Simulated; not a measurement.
Elements on the sites of an ideal fcc lattice, at a guessed lattice constant:

```
CELL_PARAMETERS angstrom
-3.55865 -3.55865 0.00000
0.00000 3.55865 3.55865
-3.55865 3.55865 -3.55865
ATOMIC_POSITIONS crystal
Co 0.00000 0.00000 0.00000
Co 0.66667 0.33333 0.33333
Co 0.16667 0.33333 0.33333
Co 0.83333 0.66667 0.66667
Ni 0.83333 0.16667 0.66667
Ni 0.50000 0.50000 0.00000
Ni 0.33333 0.66667 0.66667
Ni 0.16667 0.83333 0.33333
Cu 0.50000 0.00000 0.00000
Cu 0.33333 0.16667 0.66667
Cu 0.00000 0.50000 0.00000
Cu 0.66667 0.83333 0.33333
```

Cell and atoms were relaxed without symmetry on coarser meshes and computed once more. Level of theory: DFT PBE, scalar-relativistic, plane waves, PAW.

Plane waves to 420 eV, a k mesh through Γ of 8×8×6 on the computed 12-atom cell and Gaussian smearing (0.10 eV); collinear spin from starting moments 1.86 1.89 1.94 1.95 0.6 0.56 0.53 0.62 0 0 0 0 μB.

The relaxation ran on 3×3×2 (shifted) and then 5×5×4 k points with a smearing of 0.1 eV, from sites shaken by 0.02 Å.

Question: What does the relaxation give?

Answer: A volume of 11.25 Å³/atom and no gap on the mesh. It lies 0.10 eV/atom above the elements' standard states (static lattices, no corrections for gases). The atoms leave their sites by 0.03 Å (root mean square) and 0.05 Å at most, and the cell stretches by up to 2.0 % at fixed volume. One magnetic start was tried.

```yaml
crystal:
  lattice:
    - [-3.52678, -3.52557, -0.00086]
    - [0.00782, 3.51856, 3.62522]
    - [-3.52066, 3.51861, -3.63406]
  atoms:
    - { symbol: Co, position: [0.00428, 0.00454, 0.00102] }
    - { symbol: Co, position: [0.66932, 0.34306, 0.33885] }
    - { symbol: Co, position: [0.16383, 0.33248, 0.32875] }
    - { symbol: Co, position: [0.83570, 0.66720, 0.66441] }
    - { symbol: Ni, position: [0.83940, 0.16744, 0.66371] }
    - { symbol: Ni, position: [0.50614, 0.50292, 0.99904] }
    - { symbol: Ni, position: [0.33445, 0.66415, 0.66093] }
    - { symbol: Ni, position: [0.16326, 0.83663, 0.33312] }
    - { symbol: Cu, position: [0.50324, 0.00214, 0.99832] }
    - { symbol: Cu, position: [0.33551, 0.16698, 0.66622] }
    - { symbol: Cu, position: [0.00371, 0.50312, 0.99768] }
    - { symbol: Cu, position: [0.66435, 0.83651, 0.33205] }
```

The final mesh leaves forces up to 0.01 eV/Å and stresses up to 0.3 GPa: the relaxation ran on a coarser mesh, so the cell's shape, its bonds and its energy belong partly to that mesh.

Cost: 2 runs of about 27 core-minutes in all (earlier runs that led there not counted), on Intel Xeon 6975P-C (Granite Rapids) (shared hosts).